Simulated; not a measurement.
This VPdCl4 structure is the end of a relaxation. The cell was found from a structure generator's guess, not taken from experiment.

Computed with DFT PBE, scalar-relativistic, plane waves, PAW. Cutoff 420 eV, Γ-centred mesh, Gaussian smearing, collinear spin.

```
CELL_PARAMETERS angstrom
-2.78350 2.78350 5.79641
2.78350 -2.78350 5.79641
2.78350 2.78350 -5.79641
ATOMIC_POSITIONS crystal
V 0.00000 0.00000 0.00000
Pd 0.50000 0.50000 0.00000
Cl 0.66220 0.66220 0.54271
Cl 0.88051 0.33780 0.00000
Cl 0.11949 0.11949 0.45729
Cl 0.33780 0.88051 0.00000
```

Formation energies are uncorrected and refer to the elements' standard structures at the same level (Cl₂ as a molecule).

(1) What space group does it have?

(2) What is its formation energy per atom?

(3) Is it a metal?

(4) Which magnetic moments does it keep?

(5) From what recipe could a structure generator have reached it?

Answers

(1) I-42m (No. 121). Conventional cell: a = 5.567 Å, c = 11.593 Å. V is surrounded by 4 Cl at 2.20 Å; around Pd lie 4 Cl at 2.48 Å; Cl has 1 V at 2.20 Å and 1 Pd at 2.48 Å.

(2) −0.82 eV/atom. Whether it is stable depends on the other phases of the system, which aren't compared here.

(3) Yes, bands cross the Fermi level on the 8×8×8 mesh.

(4) 0.17 μB per atom net, the space between the atoms included; by site: V 1.2; Pd -0.4 μB.

(5) One such recipe: species swapped into a database cell of AgClO4 (I-42m, No. 121). Other recipes can lead to the same cell.

The last run used collinear spin, an 8×8×8 mesh for its 6-atom cell and Gaussian smearing of 0.10 eV. Weakly bound directions are ill-defined at this level, which has no dispersion term. No Hubbard U is applied to the 3d shell of V. The magnetic state reached may not be the lowest. Symmetry constrained the relaxation, so the result can be a saddle point.

Timing: 3 of the runs behind this (PBE cell relaxation; inputs of 6 atoms) took 2.3 to 12 min of wall time each, on one thread of Arm Neoverse V1. Launch command: `dft run input.yaml --threads 1 --pin off --max-ram 2560MiB --backend cpu --events-out ev --progress --plain --runs-dir out`. The hosts were shared with other jobs. The program was a development build.
